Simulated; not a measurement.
# EuCd2As2: the cost of one run

Computed with an electronic-structure code (DFT PBE+U (U_eff = 6 eV on Eu 4f), scalar-relativistic, plane waves, PAW, unless a step's input says otherwise).

## (1) The system as given

The structure is trigonal, space group P-3m1 (No. 164). Conventional cell: a = 4.502 Å, b = 4.502 Å, c = 7.386 Å, α = 90.00°, β = 90.00°, γ = 120.00°. Around Eu (site symmetry -3m) lie 6 As at 3.17 Å. Cd (site symmetry 3m) is surrounded by 4 As at 2.75 to 2.87 Å. As (site symmetry 3m) is surrounded by 4 Cd at 2.75 to 2.87 Å and 3 Eu at 3.17 Å.

Structure file:

```xyz
5
Lattice="4.5018 0.0000 0.0000 -2.2509 3.8987 0.0000 0.0000 0.0000 7.3856" Properties=species:S:1:pos:R:3 pbc="T T T"
Eu    0.0000    0.0000    0.0000
Cd    2.2509    1.2996    2.7024
Cd    0.0000    2.5991    4.6831
As    2.2509    1.2996    5.5715
As    0.0000    2.5991    1.8141
```

An earlier run at PBE+U (U_eff = 6 eV on Eu 4f) left this cell at 25.925 Å³/atom and 0.01 GPa (10×10×6 mesh).

## (2) Coarse mesh, to find the state of the open shells

input.yaml

```yaml
crystal:
  lattice:
    - [4.501825402, 0.0, 0.0]
    - [-2.250912701, 3.8986951615, 0.0]
    - [0.0, 0.0, 14.7711258596]
  atoms:
    - { symbol: Eu, position: [0.0, 0.0, 0.0], spin: 7.0 }
    - { symbol: Cd, position: [0.6666666667, 0.3333333333, 0.1829540514] }
    - { symbol: Cd, position: [0.3333333333, 0.6666666667, 0.3170459486] }
    - { symbol: As, position: [0.6666666667, 0.3333333333, 0.3771876409] }
    - { symbol: As, position: [0.3333333333, 0.6666666667, 0.1228123591] }
    - { symbol: Eu, position: [0.0, 0.0, 0.5], spin: 7.0 }
    - { symbol: Cd, position: [0.6666666667, 0.3333333333, 0.6829540514] }
    - { symbol: Cd, position: [0.3333333333, 0.6666666667, 0.8170459486] }
    - { symbol: As, position: [0.6666666667, 0.3333333333, 0.8771876409] }
    - { symbol: As, position: [0.3333333333, 0.6666666667, 0.6228123591] }
basis:
  ecutwfc: 420
  ecutrho_ratio: 4
kpoints:
  mp_grid: { grid: [4, 4, 1] }
hamiltonian:
  xc: pbe
  hubbard: { sites: [{ species: Eu, l: f, u_eff: 6.0 }] }
scf:
  occupations: { method: gaussian, width: 0.05 }
output:
  forces: true
  stress: true
  eigenvalues: true
  populations: true
  hubbard: { sites: [{ species: Eu, l: f }] }
magnetization:
  spin_polarized: true
```

Run with:

```bash
dft run input.yaml --threads 8 --pin off --max-ram 22528MiB --backend cpu --events-out ev --progress --plain --runs-dir out
```

**Question.** How long does this run take on 8 threads of Arm Neoverse V1, shared host, and how much memory does it need?

About 9.1 s, with a peak of 1.3 GiB.
